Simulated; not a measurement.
Level of theory: DFT PBE, scalar-relativistic, plane waves, PAW. All cells share a 420 eV cutoff and Γ-centred k meshes spaced at most about 0.3 Å⁻¹ (about 0.25 or finer for metals, 2π included). No spin polarisation.

Temperature and zero-point effects are left out.

Question: Order these relaxed structures of Zn₂As by energy, lowest first, with the energy over the lowest of them.
A.

Space group P6/mmm (No. 191). a = 4.398 Å, b = 4.398 Å, c = 3.184 Å, α = 90.00°, β = 90.00°, γ = 120.00°
| atom | site | symmetry | x | y | z |
| --- | --- | --- | --- | --- | --- |
| Zn | 2d | -6m2 | 0.3333 | 0.6667 | 0.5000 |
| As | 1a | 6/mmm | 0.0000 | 0.0000 | 0.0000 |

B.

Space group P4/nmm:1 (No. 129). a = 4.044 Å, b = 4.044 Å, c = 6.685 Å, α = 90.00°, β = 90.00°, γ = 90.00°
| atom | site | symmetry | x | y | z |
| --- | --- | --- | --- | --- | --- |
| Zn | 2a | -4m2 | 0.0000 | 0.0000 | 0.0000 |
| Zn | 2c | 4mm | 0.0000 | 0.5000 | 0.3347 |
| As | 2c | 4mm | 0.0000 | 0.5000 | 0.7351 |

Answer: B (0 meV/atom), A (161 meV/atom). Forms: B Cu2Sb type, P4/nmm; A P6/mmm. Counting As atoms around Zn (those within 1.25 times the shortest such distance or 1.15 times the sum of covalent radii; the shortest distance is added where it is long for a bond; a slash parts the counts of unlike sites): B has Zn 4/5; A has Zn 6 from 3.0 Å. Both come from invented guesses. The lowest form computed isn't among them: it has space group P6_3/mmc (No. 194), 19.6 Å³/atom and lies 63 meV/atom below the best shown. Even the lowest of the cells shown lies +0.09 eV/atom against the elements.

In P6/mmm an odd number of electrons in the primitive cell allows no gap without spin; a larger cell or a magnetic state could open one. Cells relaxed within their symmetry can be saddle points. Some structure types and database cells were kept out of the candidates from the start, so a known form may be missing.
